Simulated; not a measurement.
The cell is CdGeAs₂ as one 8-atom ordering (Pmn2_1) on the zincblende lattice; cell and atoms were relaxed with r2SCAN. It is orthorhombic, Pmn2_1 (No. 31); a = 4.163 Å, b = 8.371 Å, c = 5.900 Å in the conventional setting, 25.70 Å³ an atom. Cd has 4 As at 2.59–2.72 Å; As has 1 Ge at 2.37 Å and 3 Cd at 2.59–2.63 Å; Ge has 4 As at 2.37–2.55 Å; As has 3 Ge at 2.47–2.55 Å and 1 Cd at 2.72 Å.

```cif
data_structure
_symmetry_space_group_name_H-M 'Pmn2_1'
_symmetry_Int_Tables_number 31
_cell_length_a 4.1625
_cell_length_b 8.3712
_cell_length_c 5.8999
_cell_angle_alpha 90.000
_cell_angle_beta 90.000
_cell_angle_gamma 90.000
_cell_volume 205.59
loop_
_atom_site_label
_atom_site_type_symbol
_atom_site_symmetry_multiplicity
_atom_site_Wyckoff_symbol
_atom_site_fract_x
_atom_site_fract_y
_atom_site_fract_z
_atom_site_occupancy
Cd1 Cd 2 a 0.00000 0.62798 0.98368 1
As1 As 2 a 0.50000 0.63733 0.72167 1
Ge1 Ge 2 a 0.00000 0.11677 0.02166 1
As2 As 2 a 0.50000 0.11915 0.77299 1
```

The questions ask for values computed with a plane-wave code on this geometry. Note: simulated data, non-magnetic, for a generated structure that need not be the stable one.

Question: Is there a gap with PBE, and of what kind?

Answer: PBE gives no gap: the lowest nominally empty band dips 0.28 eV below the top of the last filled one (its bottom at Γ–Z (0.90 of the way from Γ), the top at S–Y (0.90 of the way from S)), so the cell is a metal or semimetal at this level.

Question: What does PBE+SOC give for the gap (6×4×4 mesh)?

Answer: PBE+SOC gives no gap: the lowest nominally empty band dips 0.26 eV below the top of the last filled one (its bottom at Γ–Z (0.90 of the way from Γ), the top at S–Y (0.90 of the way from S)), so the cell is a metal or semimetal at this level.

Question: Estimate the gap with r2SCAN on 6×4×4.

Answer: r2SCAN gives no gap: the lowest nominally empty band dips 0.19 eV below the top of the last filled one (its bottom at Γ–Z (0.90 of the way from Γ), the top at S–Y (0.90 of the way from S)), so the cell is a metal or semimetal at this level.

Question: What do these levels agree on?

Answer: No level opens a gap, but no hybrid is among them, and semilocal functionals can close a real gap.

Only the levels marked +SOC include spin-orbit coupling.

Where an edge lies off the special points, it is a point of the mesh or the k point where a search put PBE's edge or least direct gap, reused for the other functionals, whose own edges may lie a little apart.

Time and hardware: 5 timed runs behind this (inputs of 8 atoms) needed 14 s to 2.2 min of wall time each (median 49 s), on 2 threads of AMD EPYC 7R13 (Zen 3), plus one NVIDIA H100 GPU for one of the runs. For example: r2SCAN single point, 41 s on 2 threads; PBE band structure, 49 s on 2 threads; PBE relaxation, 97 s on 2 threads; r2SCAN relaxation, 2.2 min on 2 threads. Launch command of the longest: `dft run input.yaml --threads 2 --pin off --max-ram 20275MiB --backend cpu --events-out ev --progress --plain --runs-dir out`. The times give a sense of scale, and aren't a controlled comparison. The hosts were shared with other jobs. The program was a development build.
